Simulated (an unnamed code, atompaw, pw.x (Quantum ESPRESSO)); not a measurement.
## From atom to crystal: PAW (atompaw) potential for molybdenum (Mo)

| Quantity | Value |
| --- | --- |
| Element | molybdenum |
| Generator | atompaw 4.2.0.5 |
| Type | PAW |
| Functional | LDA (PW92) |
| Relativity | scalar-relativistic |
| Frozen core | [Ar] 3d10 |
| Valence charge | 14 |
| Reference configuration | 4s2 4p6 4d5 5s0.5 5p0.5 |
| Partial waves | 4s (bound): rc 1.20 bohr; 5s (bound): rc 2.25 bohr; 4p (bound): rc 2.15 bohr; 5p (bound): rc 2.25 bohr; 4d (bound): rc 1.40 bohr; 4d channel at 0.9 Ry: rc 1.40 bohr |
| Local potential | bessel scheme, radius 2.25 bohr |
| Core correction | smooth core density matched at 1.80 bohr |
| Augmentation charge | sinc compensation charge, radius 2.05 bohr; PAW radius 2.25 bohr; waves and projectors: custom rrkj vanderbiltortho |

Crystal test: fcc Mo in pw.x 7.5, no spin, 14³ k-points, Fermi–Dirac smearing 0.01 Ry, cutoffs 110/900 Ry. The reference is all-electron LAPW (unnamed code) with the same functional, mesh and smearing; V0 and B0 come from Birch–Murnaghan fits to the pressures at five volumes. Errors are pseudo minus all-electron; Δ is the rms difference of the E(V) curves that follow from these fits, minima aligned, over ±6 % about the mean V0. Mesh and smearing are coarse, so the numbers serve the comparison and aren't converged zero-temperature values; the lattice is a test structure that the element need not adopt.

```csv
V (Å³/atom),P all-electron (GPa),P pseudo (GPa)
14.493,15.36,19.65
14.875,7.32,11.09
15.256,0.23,3.55
15.637,-6.02,-3.10
16.019,-11.54,-8.95
```

All-electron: a0 = 3.938 Å (V0 = 15.27 Å³/atom), B0 = 265.2 GPa.

Pseudopotential: mean pressure error (GPa): +3.38; a0 (Å): 3.954; a0 error (%): +0.40; B0 error (%): +1.2; Δ (meV/atom): 10.9.

At the middle volume, how do free energy and pressure move when the wave cutoff is lowered (ecutrho held at 900 Ry)?

| cutoff (Ry) | shift of F (meV/atom) | shift of P (GPa) |
| --- | --- | --- |
| 50 | +49.9 | -2.96 |
| 66 | +18.8 | -0.04 |
| 88 | +4.6 | -0.33 |

Input at the middle volume:

```
&control
  calculation='scf', prefix='x', pseudo_dir='./', outdir='./tmp', tstress=.true., disk_io='low'
/
&system
  ibrav=0, nat=1, ntyp=1, ecutwfc=110, ecutrho=900, nbnd=15,
  occupations='smearing', smearing='fd', degauss=0.01
/
&electrons
  conv_thr=1e-09, mixing_beta=0.4, electron_maxstep=70
/
ATOMIC_SPECIES
Mo 1.0 Mo.UPF
CELL_PARAMETERS angstrom
  0.00000000 1.96850669 1.96850669
  1.96850669 0.00000000 1.96850669
  1.96850669 1.96850669 0.00000000
ATOMIC_POSITIONS crystal
Mo 0.0000 0.0000 0.0000
K_POINTS automatic
14 14 14 0 0 0
```

```bash
pw.x < Mo.scf.in > Mo.scf.out
```

Lines of the output:

```
Message from routine setup:
     using ibrav=0 with symmetry is DISCOURAGED, use correct ibrav instead
     lattice parameter (alat)  =       5.2608  a.u.
     unit-cell volume          =     102.9526 (a.u.)^3
     number of electrons       =        14.00
     number of Kohn-Sham states=           15
     kinetic-energy cutoff     =     110.0000  Ry
     charge density cutoff     =     900.0000  Ry
     scf convergence threshold =      1.0E-09
     Exchange-correlation= SLA PW NOGX NOGC
     number of k points=   104  Fermi-Dirac smearing, width (Ry)=  0.0100
     iteration #  1     ecut=   110.00 Ry     beta= 0.40
     total energy              =    -355.43393406 Ry
     estimated scf accuracy    <       0.13392572 Ry
     iteration #  2     ecut=   110.00 Ry     beta= 0.40
     total energy              =    -355.44887109 Ry
     estimated scf accuracy    <       0.02842522 Ry
     iteration #  3     ecut=   110.00 Ry     beta= 0.40
     total energy              =    -355.45230179 Ry
     estimated scf accuracy    <       0.00971606 Ry
     iteration #  4     ecut=   110.00 Ry     beta= 0.40
     total energy              =    -355.45256564 Ry
     estimated scf accuracy    <       0.00052026 Ry
     iteration #  5     ecut=   110.00 Ry     beta= 0.40
     total energy              =    -355.45264753 Ry
     estimated scf accuracy    <       0.00005006 Ry
     iteration #  6     ecut=   110.00 Ry     beta= 0.40
     total energy              =    -355.45265186 Ry
     estimated scf accuracy    <       0.00000136 Ry
     iteration #  7     ecut=   110.00 Ry     beta= 0.40
     total energy              =    -355.45265189 Ry
     estimated scf accuracy    <       0.00000095 Ry
     iteration #  8     ecut=   110.00 Ry     beta= 0.40
     total energy              =    -355.45265196 Ry
     estimated scf accuracy    <       0.00000004 Ry
     iteration #  9     ecut=   110.00 Ry     beta= 0.40
     total energy              =    -355.45265196 Ry
     estimated scf accuracy    <          7.7E-09 Ry
     iteration # 10     ecut=   110.00 Ry     beta= 0.40
     the Fermi energy is    20.5995 ev
!    total energy              =    -355.45265196 Ry
     estimated scf accuracy    <          5.5E-10 Ry
     smearing contrib. (-TS)   =      -0.00532404 Ry
     The total energy is F=E-TS. E is the sum of the following terms:
     one-electron contribution =     -12.96604744 Ry
     hartree contribution      =      21.00712644 Ry
     xc contribution           =     -15.97544998 Ry
     ewald contribution        =    -120.78599714 Ry
     one-center paw contrib.   =    -226.72695980 Ry
     convergence has been achieved in  10 iterations
          total   stress  (Ry/bohr**3)                   (kbar)     P=       35.46
```

The run at the middle volume (104 k-points, 10 iterations) took about 42 s on one core of a shared host (Intel(R) Xeon(R) Platinum 8488C, 192 threads, 744 GiB, load 46).
